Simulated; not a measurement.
All numbers below come from an electronic-structure code, DFT PBE, scalar-relativistic, plane waves, PAW. All cells share a 420 eV cutoff and Γ-centred k meshes spaced about 0.3 Å⁻¹ or finer (0.25 for metals, 2π included). No spin polarisation.

These are static total energies at zero pressure.

Two relaxed structures of Si3Bi2Te2:

A.

```yaml
crystal:
  lattice:
    - [4.03751, 0.00000, 0.00000]
    - [-2.01876, 3.49659, 0.00000]
    - [0.00000, 0.00000, 14.93271]
  atoms:
    - { symbol: Si, position: [0.00000, 0.00000, 0.42241] }
    - { symbol: Si, position: [0.00000, 0.00000, 0.57759] }
    - { symbol: Si, position: [0.00000, 0.00000, 0.00000] }
    - { symbol: Bi, position: [0.33333, 0.66667, 0.66772] }
    - { symbol: Bi, position: [0.66667, 0.33333, 0.33228] }
    - { symbol: Te, position: [0.33333, 0.66667, 0.10368] }
    - { symbol: Te, position: [0.66667, 0.33333, 0.89632] }
```

B.

```yaml
crystal:
  lattice:
    - [4.14826, 0.00000, 0.00000]
    - [-2.07413, 3.59250, 0.00000]
    - [0.00000, 0.00000, 13.46203]
  atoms:
    - { symbol: Si, position: [0.00000, 0.00000, 0.58588] }
    - { symbol: Si, position: [0.00000, 0.00000, 0.41412] }
    - { symbol: Si, position: [0.00000, 0.00000, 0.00000] }
    - { symbol: Bi, position: [0.66667, 0.33333, 0.68492] }
    - { symbol: Bi, position: [0.66667, 0.33333, 0.31508] }
    - { symbol: Te, position: [0.33333, 0.66667, 0.12828] }
    - { symbol: Te, position: [0.33333, 0.66667, 0.87172] }
```

Question: Which would you expect to be lower, and how large is the difference?

Answer: A is lower, by 110 meV/atom. A has space group P-3m1 (No. 164), 30.1 Å³/atom and no gap on its mesh; B has space group P-6m2 (No. 187), 28.7 Å³/atom and no gap. Counting Bi or Si atoms around Te (for each partner element, those within 1.25 times its shortest distance or 1.15 times the sum of covalent radii, where it is the nearest in units of that sum or under 1.3; the shortest distance is added where it exceeds 1.18 times the sum of covalent radii), A has Te 3 and B has Te 6 from 3.0 Å. A and B both hold Si–Si pairs. Even the lower one lies +0.19 eV/atom against the reference forms of the elements (uncorrected), so neither is stable at this level. In A, Si on a site of symmetry 3m is surrounded by 1 Si at 2.32 Å and 3 Bi at 2.69 Å; Bi has 3 Si at 2.69 Å; Te is surrounded by 3 Si at 2.80 Å; 1 more site not described. In B, Si on a site of symmetry 3m is surrounded by 1 Si at 2.31 Å and 3 Bi at 2.74 Å; Bi is surrounded by 3 Si at 2.74 Å and 3 Te at 3.47 Å; Te has 3 Si at 2.95 Å, 1 Te at 3.45 Å and 3 Bi at 3.47 Å; 1 more site not described. Both come from trial cells of a structure search.

Weakly bound directions are ill-defined at this level, which has no dispersion term (P-3m1), and this can change margins and order among such cells. Spin–orbit coupling, which can matter for Bi and Te, is left out. With atoms moved at random, A came back. B had no clear such test and can be a saddle point.

Wall time of the runs, where recorded: PBE cell relaxation (2 runs, 7 atoms), 2.6 to 4.3 min each on one thread; PBE phonon run, 8.4 min on 3 threads. They ran on Intel Xeon Platinum 8488C (Sapphire Rapids). Launch command of the longest: `dft run input.yaml --threads 3 --pin off --max-ram 7680MiB --backend cpu --events-out ev --progress --plain --runs-dir out`. Each time covers all that its run computed. The hosts were shared with other jobs. The program was a development build.
